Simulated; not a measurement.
What DFT gives for RuS₂

```yaml
crystal:
  lattice:
    - [5.55633, 0.00000, 0.00000]
    - [0.00000, 6.25421, 0.00000]
    - [0.00000, 0.00000, 3.00295]
  atoms:
    - { symbol: Ru, position: [0.00000, 0.00000, 0.00000] }
    - { symbol: Ru, position: [0.50000, 0.50000, 0.50000] }
    - { symbol: S, position: [0.18480, 0.35960, 0.00000] }
    - { symbol: S, position: [0.81520, 0.64040, 0.00000] }
    - { symbol: S, position: [0.68480, 0.14040, 0.50000] }
    - { symbol: S, position: [0.31520, 0.85960, 0.50000] }
```

Single point with PBE, no spin polarisation. Cutoff 420 eV, PAW datasets, 6×6×11 Γ-centred k mesh, gaussian filling (width 0.2421 eV).

Question: What does the stress say?

Answer: The pressure is -10.7 GPa (compression positive), so with the atoms held at these fractions the cell would first shrink; the forces are large, so a full relaxation may end otherwise. The principal stresses -17.6, -16.8, 2.2 GPa differ, so its shape would change too.

Question: Metal or insulator?

Answer: It is a metal, with about 5.9 states/eV a cell as the mean within 0.25 eV of the Fermi level, mostly S p (51 %) and Ru d (42 %).

Question: What do density and ELF say about some of the short contacts?

Answer: Ru–S at 2.47 Å: least valence density 0.50 e/Å³ and ELF 0.37 there. S–S at 2.70 Å: least valence density 0.31 e/Å³ and ELF 0.41 there. These are pseudo-fields; inside the PAW spheres they differ from the all-electron ones.

Question: Which element gives electrons and which takes them?

Answer: Bader charges in e: Ru +0.66, S -0.33. In the mean Ru gives up most and S takes most.

Question: What is the formation energy?

Answer: -0.07 eV an atom against the elements' usual phases (free molecules for gases, crystals otherwise, with no correction for O₂ or N₂), so it is bound against them; other compounds may still compete. Relaxing would lower it.

Origin: a known structure type with other elements, at an estimated volume, so it need not be a known compound. Caveats: many states at the Fermi level without spin polarisation, so a magnetic state may lie lower; wide smearing.

Time and hardware: the run behind this (6 atoms in its input) took 68 s of wall time on one thread (processor not recorded). The program was a development build.
